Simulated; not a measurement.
Level of theory: DFT PBE, scalar-relativistic, plane waves, PAW. All cells share a 420 eV cutoff and Γ-centred k meshes spaced at most about 0.3 Å⁻¹ (2π included). No spin polarisation.

These are static total energies at zero pressure.

Question: Which of these relaxed structures of Cd₄S₃ is the lowest in energy?
A. Space group P3m1 (No. 156), trigonal, a = 4.099 Å, c = 12.719 Å. Cd on its first site is surrounded by 4 S at 2.54–2.55 Å; Cd on its second site has 3 S at 2.63 Å and 3 Cd at 3.12 Å; Cd on its third site has 4 S at 2.54–2.55 Å; S on its first site is surrounded by 4 Cd at 2.54–2.55 Å; 3 more sites not described.
B. Space group R3m (No. 160), trigonal, a = 7.591 Å, c = 9.564 Å. Around Cd on a site of symmetry m lie 2 S at 2.64 Å, 2 Cd at 2.91 Å and 2 S at 3.04 Å; around Cd on a site of symmetry 3m lie 6 S at 2.67–2.75 Å; S has 4 Cd at 2.64–2.75 Å and 2 Cd at 3.04 Å.

Answer: A. The other, B, lies 76 meV/atom higher. Counting S atoms around Cd (those within 1.25 times the shortest such distance or 1.15 times the sum of covalent radii, 1.27 where that leaves under three; a plus sign parts nearer from farther groups; a slash parts the counts of unlike sites): A has Cd 1+1/3/4; B has Cd 2+2/6. Both come from invented guesses.

Cells relaxed within their symmetry can be saddle points. Some candidate types were left out of the draw beforehand, so a known form may be missing.
